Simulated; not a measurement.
## Ta3GeMo under compression: one row to predict

It was reached by relaxing an invented guess, and it needn't be the stable form of this composition.

All numbers below come from an electronic-structure code, DFT PBE, scalar-relativistic, plane waves, PAW. Cutoff 420 eV, Γ-centred 10×10×2 mesh (10-atom cell), Gaussian smearing of 0.10 eV, no spin polarisation.

```
CELL_PARAMETERS angstrom
3.37165 0.00000 0.00000
0.00000 3.37165 0.00000
0.00000 0.00000 14.99460
ATOMIC_POSITIONS crystal
Ta 0.50000 0.50000 0.50000
Ta 0.50000 0.50000 0.70210
Ta 0.50000 0.50000 0.29790
Ta 0.00000 0.00000 0.00000
Ta 0.50000 0.50000 0.89451
Ta 0.50000 0.50000 0.10549
Ge 0.00000 0.00000 0.19898
Ge 0.00000 0.00000 0.80102
Mo 0.00000 0.00000 0.39395
Mo 0.00000 0.00000 0.60605
```

The cell was set to several volumes, with shape and atoms relaxed at each where symmetry leaves them free. Pressure is positive in compression, and energies count from the lowest row. No row has a gap on its mesh.

| row | V (Å³/atom) | P (GPa) | ΔE (meV/atom) |
| --- | --- | --- | --- |
| 1 | 15.000 | 33.67 | 192.9 |
| 2 | 15.512 | 23.22 | 102.5 |
| 3 | 16.023 | ? | ? |
| 4 | 16.535 | 6.59 | 10.2 |
| 5 | 17.046 | 0.01 | 0.0 |
| 6 | 17.557 | -5.64 | 9.2 |
| 7 | 18.069 | -10.49 | 35.2 |
| 8 | 18.751 | -15.86 | 91.7 |

Problem. Find B = −V·ΔP/ΔV from rows 4 and 6 and from rows 1 and 2, and from the two its slope B′ and its value B0 at zero pressure.

Solution. Rows 4 and 6 give −(16.535 + 17.557)/2 × (-5.64 − (6.59))/(17.557 − 16.535) = 204.0 GPa at a mean pressure of 0.48 GPa. Rows 1 and 2 give −(15.000 + 15.512)/2 × (23.22 − (33.67))/(15.512 − 15.000) = 311.4 GPa at a mean pressure of 28.45 GPa. So B′ = (311.4 − 204.0)/(28.45 − (0.48)) = 3.84 and B0 = 204.0 − 3.84 × (0.48) = 202.2 GPa. A third-order Birch–Murnaghan fit to all the energies gives B0 = 202.7 GPa and B′ = 4.1.

Problem. Estimate the pressure and energy of row 3.

Solution. From row 5, V0 = 17.046 × (1 + (0.01)/202.2) = 17.047 Å³/atom. Murnaghan's form P = (B0/B′)·[(V0/V)^B′ − 1] gives (202.2/3.84) × [(17.047/16.023)^3.84 − 1] = 14.14 GPa; the computed pressure is 14.26 GPa, so the estimate is off by -0.12 GPa. The work of compression from row 4, with the mean of the two pressures, gives ΔE = 10.2 + (14.14 + 6.59)/2 × (16.535 − 16.023)/160.2 × 1000 = 43.3 meV/atom (1 eV/Å³ = 160.2 GPa); the computed value is 43.1 meV/atom.

These runs have no spin–orbit coupling, which can matter for Ta. All volumes keep the k mesh of the relaxed cell. A later test with randomly moved atoms came back to the same energy, though modes that don't fit the test's cell weren't probed.

Wall times with 10 atoms in the input, where recorded: PBE cell relaxation (2 runs), 33 s to 2.7 min each; PBE fixed-volume relaxation (7 runs), 1.9 to 2.6 min each. They ran on one thread of Intel Xeon at 2.7 GHz. Launch command: `dft run input.yaml --threads 1 --pin off --max-ram 2560MiB --backend cpu --events-out ev --progress --plain --runs-dir out`. This isn't a like-for-like benchmark. The hosts were shared, and the program was a development build.
